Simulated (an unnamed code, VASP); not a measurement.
**Two plane-wave programs on Cr**

INCAR

```
SYSTEM = Cr
PREC = Accurate
ENCUT = 520
EDIFF = 1E-7
ISMEAR = 1
SIGMA = 0.01
LREAL = .FALSE.
LASPH = .TRUE.
NELM = 100
ALGO = Normal
ISIF = 2
LWAVE = .FALSE.
LCHARG = .TRUE.
GGA = PE
LELF = .TRUE.
LVHAR = .TRUE.
NBANDS = 12
```

Contents of KPOINTS:

```
Automatic mesh
0
G
  15 15 15
  0 0 0
```

POSCAR

```
Cr
1.0
   -1.4243177237      1.4243177237      1.4243177237
    1.4243177237     -1.4243177237      1.4243177237
    1.4243177237      1.4243177237     -1.4243177237
Cr
1
Direct
    0.0000000000      0.0000000000      0.0000000000
```

Input for the unnamed code:

```yaml
crystal:
  lattice:
    - [-1.4243177237, 1.4243177237, 1.4243177237]
    - [1.4243177237, -1.4243177237, 1.4243177237]
    - [1.4243177237, 1.4243177237, -1.4243177237]
  atoms:
    - { symbol: Cr, position: [0.0, 0.0, 0.0] }
hamiltonian:
  xc: pbe
  pseudopotentials:
    kind: paw
    paw:
      Cr: "pseudopotentials/Cr.paw"
basis:
  ecutwfc: 420
  fft_grid_basis: typed
kpoints:
  mp_grid: { grid: [15, 15, 15], shift: [0, 0, 0] }
magnetization:
  spin_polarized: false
scf:
  occupations: { method: methfessel_paxton, width: 0.01 }
  lower_state_search: "off"
output:
  stress: true
  write_density: true
  write_potential: true
  elf: true
  volumetric_format: npy
```

Alike in both runs: task single point; functional PBE; k mesh 15 × 15 × 15; occupations methfessel-paxton of order 1, width 0.01 eV; no spin polarisation.

```csv
,VASP,unnamed code
version,VASP 6.6.1,unnamed code
potentials or method,"VASP PAW PBE potentials, release 64 (Cr_pv)","plane waves (420 eV) with PAW, scalar-relativistic"
plane-wave cutoff (eV),520,420
valence electrons in the cell,12,14
```

|  | VASP | unnamed code | unnamed code less VASP |
| --- | --- | --- | --- |
| pressure (GPa) | -0.9 | -0.3 | +0.67 |

The two sets of potentials don't hold the same shells in valence.

Caveats: the run has no spin polarisation. Spin polarisation is off, so any magnetic state and its effect on volume and gap are missing.

Cost of the runs:

- unnamed code: 1.7 s of wall time on 1 thread of an Intel Xeon Platinum 8259CL (Skylake/Cascade Lake), started by `dft run input.yaml --threads 1 --pin off --max-ram 3584MiB --backend cpu --events-out ev --progress --plain --runs-dir out`.

Each run was timed once on a host shared with other jobs, which can slow it. A time includes anything else that the run computed. The unnamed code was a development build. These times show the scale of the cost.
